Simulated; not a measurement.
# CaIn$_{2}$: input and output

Input file of the program:

```yaml
crystal:
  lattice:
    - [2.988161, 5.175644, 0.0]
    - [-2.988161, 5.175644, 0.0]
    - [0.0, 0.0, 9.930851]
  atoms:
    - { symbol: In, position: [0.0, 0.0, 0.0] }
    - { symbol: In, position: [0.0, 0.0, 0.5] }
    - { symbol: In, position: [0.833, 0.833, 0.25] }
    - { symbol: In, position: [0.167, 0.666, 0.75] }
    - { symbol: In, position: [0.334, 0.833, 0.25] }
    - { symbol: In, position: [0.167, 0.167, 0.75] }
    - { symbol: In, position: [0.833, 0.334, 0.25] }
    - { symbol: In, position: [0.666, 0.167, 0.75] }
    - { symbol: Ca, position: [0.3333, 0.3334, 0.056] }
    - { symbol: Ca, position: [0.6666, 0.6667, 0.556] }
    - { symbol: Ca, position: [0.3333, 0.3334, 0.444] }
    - { symbol: Ca, position: [0.6667, 0.6667, 0.944] }
  symmetry: { tolerance: 0.0003 }
kpoints:
  mp_grid: { grid: [7, 7, 4], shift: [0, 0, 0] }
  band_path:
    path:
      - [0.0, 0.0, 0.0]
      - [0.49999987, -1.3e-07, 0.0]
      - [0.66666654, 0.3333332, 0.0]
      - [0.0, 0.0, 0.0]
      - [0.0, 0.0, 0.5]
      - [0.49999987, -1.3e-07, 0.5]
      - [0.66666654, 0.3333332, 0.5]
      - [0.0, 0.0, 0.5]
      - [0.49999987, -1.3e-07, 0.5]
      - [0.49999987, -1.3e-07, 0.0]
      - [0.66666654, 0.3333332, 0.5]
    npoints: 6
magnetization:
  spin_polarized: false
scf:
  occupations: { method: fermi_dirac, width: 0.1109 }
  lower_state_search: "off"
  max_iter: 200
hamiltonian:
  pseudopotentials: { kind: paw }
  xc: lda
basis:
  ecutwfc: 420
  fft_grid_basis: typed
output:
  forces: true
  stress: true
  eigenvalues: true
  bader: true
  populations: true
  elf: true
  write_potential: true
  volumetric_format: npy
  dos:
    e_range: [-12, 8]
    de: 0.05
    projected: { site_lists: { Ca: [Ca], In: [In] } }
checkpoint:
  read: saved_state
```

The saved state is an earlier solution for the same cell, perhaps on another mesh. 

Excerpt of what it printed:

```
Warning: the atoms were moved onto the symmetric positions of the space group found under crystal.symmetry.tolerance 3.0e-4 (fractional; no operation is sought that the atoms, as they stand in a round, miss by more than twice it, and no atom is moved by as much as it), and the run uses the moved positions.
Pseudopotentials: kind: paw
Pseudopotential: In, paw, valence charge 13, recommended cutoff 420 eV (normal), In.paw
Pseudopotential: Ca, paw, valence charge 10, recommended cutoff 420 eV (normal), Ca.paw
Functional definition: SPW92
  exchange = slater_x
  correlation = pw_c
Crystal: 12 atoms, lattice volume = 307.174 Å³
Basis set: ecut = 420 eV, 5997 PW (Γ)
Bands: 87, of which v1, the nominal top of the filled ones, is band 72 counted from 1 (71 counted from 0)
Symmetry: 24 space group operations
Space group: P63/mmc (ITA 194), of the structure as read, at distance tolerance 2.0e-3 Å
k-points: 24 of 196
Initial density: read from a saved state, or passed on in memory by an earlier SCF of this step, an earlier step, the calling program or the single point that the run made first
Functional: x = slater, c = lda
SCF iter   1: F=—  Δρ=1.30e-3  dr2=2.54e-2
SCF iter   2: F=—  Δρ=9.01e-4  dr2=1.27e-2
SCF iter   3: F=—  Δρ=1.73e-4  dr2=3.01e-4
SCF iter   4: F=—  Δρ=7.23e-5  dr2=3.76e-5
SCF iter   5: F=—  Δρ=1.42e-5  dr2=1.38e-6
SCF iter   6: F=-50752.9163 eV  Δρ=4.04e-6  dr2=7.05e-8
Free energy (F): -50752.9163 eV
Harris-Foulkes:  -50752.9163 eV  (|F-HF|=2.45e-8)
Internal energy: -50752.6436 eV  (E = F + TS)
E sigma→0 (E₀):  -50752.7799 eV
Entropy (-TS):   -0.2727 eV (-22.727 meV/atom)
Fermi energy:    9.9169 eV
--- Per-component energies (eV) ---
  E_band       = -713.5654
  E_kinetic    = 3066.0835
  E_local      = -11975.1530  (includes V_loc(G=0)·N_el)
  E_nonlocal   = 3220.8261
  E_hartree    = 4574.1836
  E_xc         = -2257.8528
  E_vxc        = -1499.4311  (∫ρ·V_xc dr)
  E_paw        = -35377.4197  (= ΣΔE_a)
  E_vpaw       = -2674.2624  (= ΣTr[D̂ρ^β])
  E_aug_tail   = 0.0002  (compensation charges beyond the density's cutoff)
  E_ewald      = -12006.7204
  E_core_change = 3.4090  (= ΣΔE_core)
  E_smearing   = -0.2727  (= −TS)
--- Stress (GPa, compression-positive) ---
       -0.4488       0.0000       0.0000
        0.0000      -0.4488       0.0000
        0.0000       0.0000      -0.9370
  P = ⅓ Tr σ = -0.6115 GPa (-6.115 kbar)
--- Löwdin populations: 12 sites ---
  site symbol       q [e]
     0     In     13.6682
     1     In     13.6682
     2     In     13.6480
     3     In     13.6480
     4     In     13.6480
     5     In     13.6480
     6     In     13.6480
     7     In     13.6480
     8     Ca      8.3413
     9     Ca      8.3413
    10     Ca      8.3413
    11     Ca      8.3413
  spilling = 0.0098 (of n_electrons = 144.0000)
--- Bader charges: 12 sites ---
  site symbol  charge [e]  shift [e]
     0     In     -0.6134     0.0000
     1     In     -0.6134     0.0000
     2     In     -0.5786     0.0000
     3     In     -0.5786     0.0000
     4     In     -0.5786     0.0000
     5     In     -0.5786     0.0000
     6     In     -0.5786     0.0000
     7     In     -0.5786     0.0000
     8     Ca      1.1746     0.0000
     9     Ca      1.1746     0.0000
    10     Ca      1.1746     0.0000
    11     Ca      1.1746     0.0000
```

Origin: a known structure type with other elements, at an estimated volume, so it need not be a known compound.

The run behind this (12 atoms in its input) took 2 min of wall time on one thread (processor not recorded). The program was a development build.
